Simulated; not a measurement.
**Phonon dispersion of IrW**

These are results of an electronic-structure code, DFT PBE, scalar-relativistic, plane waves, PAW, not measurements. Plane waves to 420 eV; Γ-centred k mesh 8×12×8; Gaussian smearing of 0.10 eV. No spin polarisation. Phonons by linear response, acoustic sum rule imposed.

Relaxed structure:
```
CELL_PARAMETERS angstrom
4.48654 0.00000 0.00000
0.00000 2.78290 0.00000
0.00000 0.00000 4.85242
ATOMIC_POSITIONS crystal
Ir 0.25000 0.50000 0.32284
Ir 0.75000 0.50000 0.67716
W 0.75000 0.00000 0.17255
W 0.25000 0.00000 0.82745
```

The cell has the AuCd (B19) type, in a space group that the part of the Crystallography Open Database at hand lists for this formula; it was reached from a generator's guess. In a metal, frequencies and elastic constants depend on the k mesh and the smearing, soft modes and shear constants most. Spin–orbit coupling is left out, which matters for heavy elements. The q mesh is coarse, so values between its points are rough.

Force constants from linear response on a 2×4×2 q mesh.

(1) Is the structure dynamically stable on the q mesh?

(2) Give the frequencies (cm⁻¹) at the zone-boundary points of high symmetry (interpolated where a point lies off the q mesh).

Answers

(1) Yes, on this mesh: no mode is imaginary.

(2)
```
point                  q                                      frequencies
    X  0.500 0.000 0.000    88 88 101 101 124 124 129 129 166 166 194 194
    S  0.500 0.500 0.000  109 109 120 120 157 157 158 158 174 174 197 197
    Y  0.000 0.500 0.000  128 129 132 135 146 157 160 162 168 187 196 202
    Z  0.000 0.000 0.500      72 85 86 86 130 130 132 142 145 177 177 182
    U  0.500 0.000 0.500  117 117 120 120 125 125 130 130 176 176 204 204
    R  0.500 0.500 0.500  108 108 116 116 136 136 146 146 172 172 201 201
    T  0.000 0.500 0.500   87 119 121 132 141 144 158 162 162 163 195 203
```

The PBE phonon run behind this took 13 min on 3 threads of Intel Xeon 6975P-C (Granite Rapids), with a peak memory of 2 GiB. The command was `dft run input.yaml --threads 3 --pin off --max-ram 7680MiB --backend cpu --events-out ev --progress --plain --runs-dir out`. The host was shared, and the program was a development build.
